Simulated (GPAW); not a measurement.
# TiSe (Pm-3m) in GPAW: single point with PBE

Aim: the single point of TiSe with PBE.

Everything below comes from runs of GPAW 26.7.0. Logs are shortened: lines on timing, memory, paths and dates and some standing lists are left out, and cuts for length are marked. The log counts tension as positive stress, the text compression.

**1. The crystal as given**

Symmetry: Pm-3m, No. 221, cubic system. Conventional cell: a = 3.403 Å, b = 3.403 Å, c = 3.403 Å, α = 90.00°, β = 90.00°, γ = 90.00°. Ti (site symmetry m-3m) is surrounded by 8 Se at 2.95 Å. Se (site symmetry m-3m) is surrounded by 8 Ti at 2.95 Å.

The cell comes from a database or a generator and needn't be the stable form of this composition.

**2. Single point, PBE**

Contents of run.py:

```python
from ase.dft.bandgap import bandgap
from ase.io import read, write
from ase.units import GPa
from gpaw import GPAW, PW

atoms = read('POSCAR')

calc = GPAW(mode=PW(400),
            xc='PBE',
            kpts={'size': (6, 6, 6), 'gamma': True},
            occupations={'name': 'fermi-dirac', 'width': 0.05},
            nbands=19,
            maxiter=120,
            txt='gpaw.txt')
atoms.calc = calc
energy = atoms.get_potential_energy()
forces = atoms.get_forces()
stress = atoms.get_stress()
calc.write('gs.gpw')
write('result.traj', atoms)
print(f'Energy: {energy:.6f} eV')
print('Forces (eV/A):')
print(forces.round(4))
print('Stress (GPa):', (stress / GPa).round(3))
print('Fermi level:', round(calc.get_fermi_level(), 4), 'eV')
print(f'Gap: {bandgap(calc)[0]:.4f} eV, direct: {bandgap(calc, direct=True)[0]:.4f} eV')
```

Contents of POSCAR:

```
TiSe
1.0
    3.4034008100      0.0000000000      0.0000000000
    0.0000000000      3.4034008100      0.0000000000
    0.0000000000      0.0000000000      3.4034008100
Ti Se
1 1
Direct
    0.0000000000      0.0000000000      0.0000000000
    0.5000000000      0.5000000000      0.5000000000
```

Potentials or basis: GPAW PAW data sets (gpaw-data 1.2.1), pw.

Command:

```sh
> OMP_NUM_THREADS=1 python run.py
```

gpaw.txt:

```text
__  _  _
 | _ |_)|_||  |
 |__||  | ||/\| - 26.7.0

Input parameters:
  mode=PW(ecut=400.0),
  kpts=MonkhorstPack(size=(6, 6, 6), gamma=True),
  maxiter=120,
  nbands=19,
  occupations=Occupations(name='fermi-dirac', width=0.05),
  xc=XC(name='PBE')

Diagonalizing LCAO Hamiltonian
Converting LCAO to pw mode
   .-------.
  /|       |
 * |       |
 | |  Se   |
 | .-------.
 |/       /
 Ti------*

Atoms  # Å, Bohr magnetons
|   | symbol |        x |        y |        z |    initial magnetic moments |
|---|--------|----------|----------|----------|-----------------------------|
| 0 |     Ti | 0.000000 | 0.000000 | 0.000000 | ( 0.0000,  0.0000,  0.0000) |
| 1 |     Se | 1.701700 | 1.701700 | 1.701700 | ( 0.0000,  0.0000,  0.0000) |

Unit cell  # Å
| periodic |        x |        y |        z |  lengths |    angles |
|----------|----------|----------|----------|----------|-----------|
|      yes | 3.403401 | 0.000000 | 0.000000 | 3.403401 | 90.000000 |
|      yes | 0.000000 | 3.403401 | 0.000000 | 3.403401 | 90.000000 |
|      yes | 0.000000 | 0.000000 | 3.403401 | 3.403401 | 90.000000 |

Number of symmetries: 48
Symmetry operations  # r_c * U_cc + t_c -> r_c
|    | kind |            matrix            |
|----|------|------------------------------|
|  0 |  E   |  1, 0, 0,  0, 1, 0,  0, 0, 1 |
|  1 |  σ   |  1, 0, 0,  0, 1, 0,  0, 0,-1 |
|  2 |  σ   |  1, 0, 0,  0, 0, 1,  0, 1, 0 |
|  3 |  C4  |  1, 0, 0,  0, 0, 1,  0,-1, 0 |
|  4 |  C4  |  1, 0, 0,  0, 0,-1,  0, 1, 0 |
|  5 |  σ   |  1, 0, 0,  0, 0,-1,  0,-1, 0 |
|  6 |  σ   |  1, 0, 0,  0,-1, 0,  0, 0, 1 |
|  7 |  C2  |  1, 0, 0,  0,-1, 0,  0, 0,-1 |
|  8 |  σ   |  0, 1, 0,  1, 0, 0,  0, 0, 1 |
|  9 |  C2  |  0, 1, 0,  1, 0, 0,  0, 0,-1 |
| 10 |  C3  |  0, 1, 0,  0, 0, 1,  1, 0, 0 |
| 11 |  S6  |  0, 1, 0,  0, 0, 1, -1, 0, 0 |
| 12 |  S6  |  0, 1, 0,  0, 0,-1,  1, 0, 0 |
| 13 |  C3  |  0, 1, 0,  0, 0,-1, -1, 0, 0 |
| 14 |  C4  |  0, 1, 0, -1, 0, 0,  0, 0, 1 |
| 15 |  S4  |  0, 1, 0, -1, 0, 0,  0, 0,-1 |
| 16 |  C3  |  0, 0, 1,  1, 0, 0,  0, 1, 0 |
| 17 |  S6  |  0, 0, 1,  1, 0, 0,  0,-1, 0 |
| 18 |  σ   |  0, 0, 1,  0, 1, 0,  1, 0, 0 |
| 19 |  C4  |  0, 0, 1,  0, 1, 0, -1, 0, 0 |
| 20 |  C2  |  0, 0, 1,  0,-1, 0,  1, 0, 0 |
| 21 |  S4  |  0, 0, 1,  0,-1, 0, -1, 0, 0 |
| 22 |  S6  |  0, 0, 1, -1, 0, 0,  0, 1, 0 |
| 23 |  C3  |  0, 0, 1, -1, 0, 0,  0,-1, 0 |
| 24 |  S6  |  0, 0,-1,  1, 0, 0,  0, 1, 0 |
| 25 |  C3  |  0, 0,-1,  1, 0, 0,  0,-1, 0 |
| 26 |  C4  |  0, 0,-1,  0, 1, 0,  1, 0, 0 |
| 27 |  σ   |  0, 0,-1,  0, 1, 0, -1, 0, 0 |
| 28 |  S4  |  0, 0,-1,  0,-1, 0,  1, 0, 0 |
| 29 |  C2  |  0, 0,-1,  0,-1, 0, -1, 0, 0 |
| 30 |  C3  |  0, 0,-1, -1, 0, 0,  0, 1, 0 |
| 31 |  S6  |  0, 0,-1, -1, 0, 0,  0,-1, 0 |
| 32 |  C4  |  0,-1, 0,  1, 0, 0,  0, 0, 1 |
| 33 |  S4  |  0,-1, 0,  1, 0, 0,  0, 0,-1 |
| 34 |  S6  |  0,-1, 0,  0, 0, 1,  1, 0, 0 |
| 35 |  C3  |  0,-1, 0,  0, 0, 1, -1, 0, 0 |
| 36 |  C3  |  0,-1, 0,  0, 0,-1,  1, 0, 0 |
| 37 |  S6  |  0,-1, 0,  0, 0,-1, -1, 0, 0 |
| 38 |  σ   |  0,-1, 0, -1, 0, 0,  0, 0, 1 |
| 39 |  C2  |  0,-1, 0, -1, 0, 0,  0, 0,-1 |
| 40 |  σ   | -1, 0, 0,  0, 1, 0,  0, 0, 1 |
| 41 |  C2  | -1, 0, 0,  0, 1, 0,  0, 0,-1 |
| 42 |  C2  | -1, 0, 0,  0, 0, 1,  0, 1, 0 |
| 43 |  S4  | -1, 0, 0,  0, 0, 1,  0,-1, 0 |
| 44 |  S4  | -1, 0, 0,  0, 0,-1,  0, 1, 0 |
| 45 |  C2  | -1, 0, 0,  0, 0,-1,  0,-1, 0 |
| 46 |  C2  | -1, 0, 0,  0,-1, 0,  0, 0, 1 |
| 47 |  i   | -1, 0, 0,  0,-1, 0,  0, 0,-1 |

BZ-sampling:
  Number of BZ points: 216
  Number of IBZ points: 20

  Monkhorst-Pack size: [6, 6, 6]
  Monkhorst-Pack shift: [0.08333333333333333, 0.08333333333333333, 0.08333333333333333]

K-points  # in reciprocal-cell coordinates
|     |                                coordinates |     weight |
|-----|--------------------------------------------|------------|
|   0 | (  0.00000000,   0.00000000,   0.00000000) | 0.00462963 |
|   1 | (  0.16666667,   0.00000000,   0.00000000) | 0.02777778 |
|   2 | (  0.16666667,   0.16666667,   0.00000000) | 0.05555556 |
|   3 | (  0.16666667,   0.16666667,   0.16666667) | 0.03703704 |
|   4 | (  0.33333333,   0.00000000,   0.00000000) | 0.02777778 |
|   5 | (  0.33333333,   0.16666667,   0.00000000) | 0.11111111 |
|   6 | (  0.33333333,   0.16666667,   0.16666667) | 0.11111111 |
|   7 | (  0.33333333,   0.33333333,   0.00000000) | 0.05555556 |
|   8 | (  0.33333333,   0.33333333,   0.16666667) | 0.11111111 |
|   9 | (  0.33333333,   0.33333333,   0.33333333) | 0.03703704 |
| ... |                                            |            |
|  19 | (  0.50000000,   0.50000000,   0.50000000) | 0.00462963 |

Plane wave coefficients: 739
Cutoff: 400.0 eV

Spin-components: 1 (collinear spins)
Bands:           19
Projectors:      11
Spin-degeneracy: 2
Datatype:        complex128

Parallelization:
  kpt:    1
  domain: 1
  band:   1

Density:
  Valence electrons: 18.0
  Components: 1
  Grid points: [16 16 16]
  Charge: 0.0  # |e|

Potential:
  Grid points: [16 16 16]

species:
  Ti:
    name:    Titanium
    Z:       22.0
    valence: 12
    core:    10
    charge:  0.0  # [|e|]
    compensation charges:
      type: gauss
      rc: 0.38  # [Å]
      lmax: 2
    cutoffs:
      filter: 2.23  # [Å]
      core: 1.02  # [Å]
    projectors
    | kind |    occ | energy [eV] | rcut [Å] |
    |------|--------|-------------|----------|
    |   3s |  2.000 |     -62.623 |    1.270 |
    |   4s |  2.000 |      -4.466 |    1.270 |
    |   3p |  6.000 |     -38.862 |    1.058 |
    |   4p |  0.000 |      -1.466 |    1.058 |
    |   3d |  2.000 |      -4.258 |    1.058 |
    |    d |        |      22.953 |    1.058 |

    Using partial waves for Ti as LCAO basis

  Se:
    name:    Selenium
    Z:       34.0
    valence: 6
    core:    28
    charge:  0.0  # [|e|]
    compensation charges:
      type: gauss
      rc: 0.27  # [Å]
      lmax: 2
    cutoffs:
      filter: 1.77  # [Å]
      core: 2.67  # [Å]
    projectors
    | kind |    occ | energy [eV] | rcut [Å] |
    |------|--------|-------------|----------|
    |   4s |  2.000 |     -17.277 |    0.847 |
    |   4p |  4.000 |      -6.512 |    1.005 |
    |    s |        |       9.935 |    0.847 |
    |    p |        |      20.699 |    1.005 |
    |    d |        |       0.000 |    0.847 |

    Using partial waves for Se as LCAO basis

Reference energy: -89327.546412  # eV

eigensolver:
  PPCG
  Converge bands: occupied
  niter=2

density mixing:
  MSR1-Mixer
  Pratt-step length: 0.05
  Maximum mixing coefficient: 0.75
  Old densities: 10
  SVD Regularization: 0.005
  Good broyden scale: 1.0
  Trust region scale: 1.0
  Backstep threshold: 4.0
  History deletion threshold: 6.0
  Fourier metric: weight=20.0, sigma=0.015

occupation numbers:
  Fermi-Dirac:
    width: 0.0500  # eV

poisson solver:
  ecut: 3200.0  # eV

xc functional:
  name: PBE with 2 nearest neighbor stencil

convergence criteria:
- Maximum [total energy] change in last 3 cyles: 0.0005 eV / valence electron
- Maximum integral of absolute [dens]ity change: 0.0001 electrons / valence electron
- Maximum integral of absolute [eigenst]ate change: 4e-08 eV^2 / valence electron
maximum number of iterations: 120

SCF iterations
|iter     | |      energy | eigst |  dens |
|---------|-|-------------|-------|-------|
|iter:   1| |  -11.484833 | -0.24 |       |
|iter:   2| |  -11.463235 | -2.85 | -1.40 |
|iter:   3| |  -11.434537 | -2.30 | -1.44 |
|iter:   4| |  -11.444682 | -3.38 | -1.77 |
|iter:   5| |  -11.446753 | -3.38 | -2.07 |
|iter:   6| |  -11.446835c| -4.46 | -2.80 |
|iter:   7| |  -11.446827c| -6.54 | -3.58 |
|iter:   8| |  -11.446827c| -7.49c| -4.00c|

Converged in 8 steps
Energy contributions relative to reference atoms: (reference = -89327.546412)

Energy contributions:
  Kinetic:           0.089247
  Coulomb:          -1.244358
  Zero:             -0.058393
  External:          0.000000
  Xc:              -10.225692
  Entropy:          -0.015262
  Spinorbit:         0.000000
  ----------------------------
  Free energy:     -11.454458
  Extrapolated:    -11.446827

dipole moment: (-10.789743, -10.789743, -10.789743)  # |e|*Ang

Fermi level: 8.609
Eigenvalues  # (at kpt = [0.000, 0.000, 0.000])
| band index |      eig [eV] | occ [0-2] |
|------------|---------------|-----------|
|          0 |       -49.265 |     2.000 |
|        ... |               |           |
|          2 |       -25.481 |     2.000 |
|          3 |       -25.481 |     2.000 |
|          4 |        -6.342 |     2.000 |
|          5 |         6.758 |     2.000 |
|          6 |         6.758 |     2.000 |
|          7 |         6.758 |     2.000 |
|          8 |         7.101 |     2.000 |
|          9 |         7.101 |     2.000 |
|         10 |         9.467 |     0.000 |
|         11 |         9.467 |     0.000 |
|         12 |         9.467 |     0.000 |
|         13 |         9.807 |     0.000 |
|         14 |        15.945 |     0.000 |
|         15 |        15.945 |     0.000 |
|         16 |        22.524 |     0.000 |
|         17 |        22.524 |     0.000 |
|         18 |        22.524 |     0.000 |

No gap
No difference between direct/indirect transitions

Forces  # eV/Ang
|       x |       y |       z |
|---------|---------|---------|
| 0.00000 | 0.00000 | 0.00000 |  # Ti   0
| 0.00000 | 0.00000 | 0.00000 |  # Se   1

Stress tensor  # eV/Ang^3
|        x |        y |        z |
|----------|----------|----------|
| 0.093666 | 0.000000 | 0.000000 |
| 0.000000 | 0.093666 | 0.000000 |
| 0.000000 | 0.000000 | 0.093666 |

# Writing to gs.gpw (mode='')
```

It took 5.1 s on 1 thread of Arm Neoverse V1, shared host; peak memory 0.13 GiB.

These settings aren't checked as converged: the numbers below hold their error.

Results:

```yaml
Free_energy: -11.4545 eV
Pressure: -15.0 GPa
Band_gap_on_the_k_mesh: none (metal or under the smearing width)
```

Caveat: the cutoff is short for stress and forces, so pressures can be off by a GPa or more.
